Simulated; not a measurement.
# Al started on a N site in wurtzite AlN, 96 atoms, charge +1

All numbers come from an electronic-structure code (PAW, plane waves, no spin–orbit coupling) at the single k point (¼, ¼, ¼) without its symmetry partners. The atoms were relaxed with PBEsol in a fixed cell; other functionals are single points on those atoms unless said otherwise. The valence top and gap of the host come from its small cell on a dense mesh, with the band extrema sought between the mesh points, lined up by the mean potential, PBEsol gap 4.09 eV, HSE06 gap 5.54 eV. The charge correction uses an assumed dielectric constant of 8.5.

Relaxed structure:

```
Al N
1.0
     9.34145    0.00000    0.00000
     0.00000   10.78657    0.00000
     0.00000    0.00000    9.96706
Al N
49 47
Direct
  0.16563 0.08386 0.24926
  0.16516 0.08346 0.75026
  0.00000 0.33408 0.25055
  0.99997 0.33319 0.74968
  0.49997 0.08273 0.24998
  0.49997 0.08373 0.74990
  0.33460 0.33283 0.24901
  0.32747 0.32945 0.75148
  0.16831 0.58430 0.24890
  0.16188 0.58091 0.75108
  0.99996 0.83358 0.24924
  0.99995 0.83335 0.75025
  0.83433 0.08386 0.24925
  0.83477 0.08346 0.75026
  0.66540 0.33282 0.24900
  0.67248 0.32945 0.75148
  0.50002 0.58367 0.16172
  0.49994 0.58300 0.74794
  0.33250 0.83276 0.24874
  0.33263 0.83961 0.75118
  0.83167 0.58425 0.24882
  0.83803 0.58091 0.75108
  0.66743 0.83272 0.24872
  0.66729 0.83960 0.75115
  0.49977 0.57972 0.40119
  0.99999 0.16955 0.49963
  0.00000 0.16751 0.00001
  0.33081 0.16064 0.49909
  0.33194 0.16461 0.00106
  0.16765 0.41687 0.49877
  0.16538 0.41579 0.00168
  0.99990 0.66781 0.49840
  0.00000 0.66665 0.00208
  0.66917 0.16065 0.49908
  0.66805 0.16461 0.00106
  0.50004 0.38786 0.51709
  0.50000 0.40443 0.98608
  0.31002 0.68021 0.51587
  0.32202 0.67310 0.98580
  0.16234 0.92066 0.49931
  0.16482 0.91837 0.00093
  0.83239 0.41683 0.49875
  0.83462 0.41577 0.00169
  0.68981 0.68006 0.51576
  0.67795 0.67309 0.98577
  0.49998 0.91551 0.49889
  0.49999 0.91872 0.00147
  0.83755 0.92064 0.49928
  0.83515 0.91836 0.00093
  0.00000 0.16806 0.19029
  0.99997 0.16750 0.69051
  0.33317 0.16574 0.19122
  0.33261 0.16480 0.68981
  0.16773 0.41721 0.19234
  0.16635 0.41648 0.68934
  0.00001 0.66648 0.19189
  0.99995 0.66734 0.68886
  0.66679 0.16573 0.19121
  0.66734 0.16480 0.68981
  0.50002 0.40959 0.17652
  0.49998 0.41179 0.70374
  0.32645 0.67073 0.17592
  0.32973 0.66914 0.70315
  0.16607 0.91727 0.19090
  0.16503 0.91750 0.68983
  0.83227 0.41716 0.19232
  0.83360 0.41651 0.68933
  0.67357 0.67069 0.17585
  0.67017 0.66913 0.70310
  0.49998 0.91566 0.19198
  0.49997 0.91730 0.68934
  0.83386 0.91727 0.19091
  0.83489 0.91752 0.68981
  0.16331 0.08418 0.43959
  0.16535 0.08347 0.94063
  0.00003 0.33529 0.44063
  0.99998 0.33353 0.94073
  0.49999 0.08176 0.44068
  0.49998 0.08443 0.94088
  0.33109 0.32658 0.44125
  0.32799 0.32999 0.93937
  0.16350 0.58443 0.44085
  0.16216 0.58087 0.93903
  0.99996 0.83350 0.44023
  0.99997 0.83249 0.94100
  0.83667 0.08421 0.43957
  0.83462 0.08346 0.94062
  0.66895 0.32658 0.44122
  0.67200 0.32998 0.93936
  0.49999 0.58320 0.95156
  0.32847 0.83836 0.44103
  0.33276 0.83937 0.93907
  0.83644 0.58429 0.44073
  0.83783 0.58087 0.93905
  0.67143 0.83828 0.44103
  0.66719 0.83936 0.93905
```

Chemical potentials μ are those of reference phases of the elements at zero temperature by the same functional (the usual solids, diamond for C, grey Sn, and the molecules H2, N2, O2, F2, Cl2, Br2 and S8).

| functional | E(defect) − E(host) − Σ nμ + q·E_VBM (eV) | monopole (eV) | alignment (eV) | formation energy at E_F = VBM (eV) | moment (μB) | wall time, shared host |
| --- | --- | --- | --- | --- | --- | --- |
| PBEsol | 8.49 | 0.24 | -0.11 | 8.62 | 3.0 | 7.9 s on NVIDIA GB200 (relaxation) |
| HSE06 | 7.98 | 0.24 | -0.10 | 8.12 | 3.0 | 26 s on NVIDIA GB200 |

HSE06 one-electron levels near the gap (the ten most localised at most), from the host's valence top, not corrected for the charge's images:

```csv
level (eV),spin,filling,atoms sharing it,element of the atom with most weight
-0.29,up,1.00,45.7,spread
-0.09,up,1.00,46.4,spread
-0.08,down,1.00,48.1,spread
0.36,down,1.00,9.7,Al
2.38,up,1.00,6.6,Al
2.51,up,1.00,6.3,Al
2.61,up,1.00,6.8,Al
4.52,down,0.00,7.1,Al
4.59,down,0.00,7.5,Al
4.66,down,0.00,6.7,Al
```

All elements are taken at their own reference at once; growth conditions shift these energies, within the limits that competing phases set.

One k point and a cell of this size can leave errors of several tenths of an eV in such numbers.
